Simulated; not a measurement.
All numbers below come from DFT PBE, scalar-relativistic, plane waves, PAW. All cells share a 420 eV cutoff and Γ-centred k meshes spaced about 0.3 Å⁻¹ or finer (0.25 for metals, 2π included). No spin polarisation.

All energies are static (0 K, no zero-point motion).

Compare these two cells of Al₃Bi₂O, each relaxed at this level.

A.

```
CELL_PARAMETERS angstrom
3.22125 0.00000 0.00000
0.00000 5.47005 0.00000
0.00000 0.00000 7.49721
ATOMIC_POSITIONS crystal
Al 0.00000 0.50000 0.15227
Al 0.00000 0.50000 0.81111
Al 0.50000 0.50000 0.43883
Bi 0.50000 0.00000 0.00065
Bi 0.00000 0.00000 0.41188
O 0.50000 0.50000 0.68526
```

B.

```
CELL_PARAMETERS angstrom
3.06711 0.00000 0.00000
0.00000 4.84915 0.00000
0.00000 0.00000 9.29236
ATOMIC_POSITIONS crystal
Al 0.50000 0.50000 0.13709
Al 0.50000 0.50000 0.81572
Al 0.00000 0.50000 0.50085
Bi 0.00000 0.00000 0.97110
Bi 0.50000 0.00000 0.37626
O 0.00000 0.50000 0.69899
```

Question: Which would you expect to be lower, and how large is the difference?

Answer: A is lower, by 21 meV/atom. A has space group Pmm2 (No. 25), 22.0 Å³/atom and no gap on its mesh; B has space group Pmm2 (No. 25), 23.0 Å³/atom and no gap. The denser one is the lower, and pressure would at first widen the difference. In A, Al on its first site has 3 Al at 2.56–2.69 Å, 2 Al at 3.22 Å and 6 Bi at 3.36–3.37 Å; around Bi on its first site lie 2 Bi at 3.22 Å, 8 Al at 3.37–3.48 Å, 2 Bi at 3.48 Å and 2 O at 3.62 Å; O is surrounded by 3 Al at 1.85–1.87 Å, 2 O at 3.22 Å, 6 Bi at 3.62–3.78 Å, 2 Al at 3.71 Å and 2 Al at 3.85 Å; 3 more sites not described. In B, Al on its first site is surrounded by 3 Al at 2.99–3.07 Å, 6 Bi at 3.26–3.29 Å and 2 Al at 3.71 Å; Bi on its first site has 2 Bi at 3.07 Å, 8 Al at 3.21–3.26 Å and 2 O at 3.50 Å; O has 3 Al at 1.84–1.88 Å, 2 O at 3.07 Å and 2 Bi at 3.50 Å; 3 more sites not described. Both come from trial cells of a structure search, whose lowest cell (Amm2, 23.9 Å³/atom) lies 76 meV/atom below the lower of the two.

The k mesh leaves some 4 meV/atom of noise in the energy of each metallic cell. Spin–orbit coupling, which can matter for Bi, is left out. Cells relaxed within their symmetry can be saddle points. Some types were kept out of the candidates beforehand, so the set may lack a known form.

Run times: 3 of the runs behind this (PBE cell relaxation; inputs of 6 atoms) needed 4.7 to 14 min of wall time each, on one thread of Arm Neoverse V1. Launch command: `dft run input.yaml --threads 1 --pin off --max-ram 2560MiB --backend cpu --events-out ev --progress --plain --runs-dir out`. The hosts were shared, and the program was a development build.
